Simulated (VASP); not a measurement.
# AlN: relaxation of the cell

AlN, Fm-3m (no. 225), 2 atoms in the cell. PBEsol; PAW potentials Al_GW, N_GW (PBE set).

What the run is for: choice of potentials; Relaxation passes: 2.

## Input

INCAR.step1:
```
SYSTEM = AlN
GGA = PS
ISMEAR = 0
SIGMA = 0.03
LWAVE = .False.
LCHARG = .False.
NSW = 60
PREC = Accurate
LASPH = .True.
LREAL = .False.
ALGO = Normal
EDIFF = 1E-7
NELM = 120
GGA_COMPAT = .False.
IBRION = 2
ISIF = 3
EDIFFG = -0.005
NELMIN = 4
ENCUT = 630
EFERMI = MIDGAP
```

INCAR.step3, as INCAR.step1 but for:
```
- NSW = 60
- IBRION = 2
- ISIF = 3
- EDIFFG = -0.005
- NELMIN = 4
+ ISIF = 2
```

KPOINTS:
```
k-points
0
Gamma
  9 9 9
```

POSCAR.step1:
```
AlN
1.0
    0.0000000000      2.0345180000      2.0345180000
    2.0345180000      0.0000000000      2.0345180000
    2.0345180000      2.0345180000      0.0000000000
Al N
1 1
Direct
    0.5000000000      0.5000000000      0.5000000000
    0.0000000000      0.0000000000      0.0000000000
```

Commands (each step's output is kept before the next begins):
```
cat potpaw_PBE.64/Al_GW/POTCAR potpaw_PBE.64/N_GW/POTCAR > POTCAR
cp INCAR.step1 INCAR
cp POSCAR.step1 POSCAR
mpirun -np 1 vasp_std > vasp.out
cp CONTCAR POSCAR
mpirun -np 1 vasp_std > vasp.out
cp CONTCAR POSCAR
cp INCAR.step3 INCAR
mpirun -np 1 vasp_std > vasp.out
```

## Result

- Volume (A^3): 16.517
- Pressure left (GPa): -0.01
- Ionic steps: 4
- SCF steps in all: 49

Ionic steps, the passes one after another, each with its plane waves set up anew:

| Step | Energy (eV) | Volume (A^3/atom) | Pressure (GPa) | SCF steps |
|---|---|---|---|---|
| 1 | -15.47972 | 8.4214 | -4.96 | 12 |
| 2 | -15.48019 | 8.1074 | 5.04 | 7 |
| 3 | -15.48486 | 8.2587 | -0.02 | 6 |
| 4 | -15.48474 | 8.2587 | -0.01 | 12 |

The volume after each pass is 8.2586, 8.2586 A^3/atom.

Limits: this is another structure than the stable one of the compound.

VASP 6.6.1 took 16 s on 1 core (Intel Xeon Platinum 8488C (Sapphire Rapids)), a shared host.
